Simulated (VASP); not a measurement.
A run of VASP 6.6.1 is set up as follows.

File INCAR:

```
ALGO = Fast
EDIFF = 1E-7
ENCUT = 520
GGA = PE
ISIF = 2
ISMEAR = 0
LASPH = T
LCHARG = T
LELF = T
LREAL = Auto
LVHAR = T
LWAVE = F
NBANDS = 55
NELM = 80
PREC = Accurate
SIGMA = 0.02
```

Contents of KPOINTS:

```
k-points
0
Gamma
  2 2 1
```

The input POSCAR:

```
B9HN10
1.0
    7.5300000000      0.0000000000      0.0000000000
   -3.7650000000      6.5211710000      0.0000000000
    0.0000000000      0.0000000000     13.0000000000
B N H
9 10 1
Direct
   -0.0142691556      0.0011903989      0.0730465507
   -0.0169601116      0.3318116076      0.0658977450
   -0.0244225482      0.6606553934      0.0769859483
    0.3207780337      0.0079452912      0.1057221254
    0.3165353785      0.3309082364      0.0691060052
    0.3192063873      0.6609021515      0.0754025359
    0.6505964426      0.0016915557      0.0734957226
    0.6489349748      0.3310568914      0.0705680420
    0.6501727414      0.6654100135      0.0727810690
    0.2052101356      0.1127113269      0.0760908689
    0.2059014342      0.4432716020      0.0644085162
    0.2009482621      0.7673166876      0.0926691510
    0.5421425444      0.1125881215      0.0783018789
    0.5393252660      0.4442642587      0.0713861802
    0.5389703559      0.7771545064      0.0755319129
    0.8726743028      0.1106715155      0.0671528428
    0.8715524804      0.4429675140      0.0661194029
    0.8723548430      0.7769596446      0.0746981845
    0.2425438071      0.8725158694      0.2008542761
    0.3532821257      0.8468861138      0.2320891416
```

Potentials or basis: VASP PAW PBE potentials, release 64 (B, N, H).

The run is started by

```bash
$ cat potpaw_PBE.64/B/POTCAR potpaw_PBE.64/N/POTCAR potpaw_PBE.64/H/POTCAR > POTCAR
$ mpirun -np 1 vasp_std > vasp.out
```

Q: Estimate the largest force.

A: 0.032 eV/Å.

Q: Estimate the band gap on the k mesh.

A: 3.42 eV, direct.

Forces in eV/Å, atoms in the order of the input:
```
B    0.022  0.010  0.003
B    0.011 -0.002 -0.012
B    0.012  0.009  0.002
B   -0.021  0.006 -0.007
B   -0.006 -0.013 -0.003
B   -0.021  0.009 -0.018
B   -0.003  0.005 -0.011
B    0.001 -0.003 -0.002
B    0.007 -0.003  0.007
N   -0.012  0.006 -0.008
N    0.003 -0.002  0.007
N   -0.011 -0.029 -0.009
N    0.011  0.013  0.007
N    0.003  0.001 -0.008
N    0.012  0.004  0.015
N   -0.006 -0.006  0.004
N   -0.013  0.001  0.003
N    0.005 -0.007 -0.010
N    0.002  0.015  0.019
H    0.005 -0.015  0.022
```

Caveat: the k mesh is coarse (spacing up to 0.48 Å⁻¹), so the values aren't converged. A hybrid or GW would open this gap; PBE tends to underestimate it.

Time and hardware: the PBE single point behind this (20 atoms in its input) needed 5 min of wall time on one MPI rank of Intel Xeon Platinum 8488C (Sapphire Rapids). The host was shared, so the time is rough.
